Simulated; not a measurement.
# Structure types of InSb compared at -0.018 GPa

Structure types of InSb are relaxed in primitive cells with their symmetry kept at -0.018 GPa, on PAW files; LAPW relaxes the small cells further and takes the PAW cell for the others (marked *). The enthalpy is E + pV at zero temperature, without zero-point motion. Only the types listed were tried, and differences under about 5 meV/atom are mesh noise. The real phase may be another.

All numbers are PBE results (scalar-relativistic) from the program, with Fermi–Dirac smearing of 0.08 eV, no spin polarisation. Methods: LAPW: all electrons, basis error target 0.5 meV/atom; PAW: frozen-core files, cutoff 420 eV.

k meshes: rocksalt 11×11×11, CsCl 11×11×11, zincblende 11×11×11, wurtzite 8×8×5, NiAs 9×9×5.

Spin–orbit coupling is left out, which matters for the heavy atoms.

Order the types by LAPW enthalpy, lowest first.
A. CsCl
B. NiAs
C. rocksalt
D. wurtzite
E. zincblende

E (0 meV/atom), D (11 meV/atom), C (147 meV/atom), B (171 meV/atom), A (238 meV/atom).

```tsv
start type	ends as	a, b, c (Å)	V (Å³/atom)	H − H(lowest), LAPW (meV/atom)	same, PAW
rocksalt	rocksalt, Fm-3m	6.150, 6.150, 6.150	29.08	146.7	146.9
CsCl	CsCl, Pm-3m	3.807, 3.807, 3.807	27.59	238.2	238.4
zincblende	zincblende, F-43m	6.637, 6.637, 6.637	36.54	0.0	0.0
wurtzite*	wurtzite, P6_3mc	4.682, 4.682, 7.701	36.55	11.4	11.4
NiAs*	NiAs, P6_3/mmc	4.278, 4.278, 7.419	29.40	170.8	171.0
```

Time and hardware: 10 timed runs behind this (inputs of 2 to 4 atoms) took 7.6 s to 2.1 min of wall time each (median 46 s), on one thread of Arm Neoverse V1. Launch command: `dft run input.yaml --threads 1 --pin off --max-ram 3584MiB --backend cpu --events-out ev --progress --plain --runs-dir out`. The hosts were shared, so the times are rough. The program was a development build.
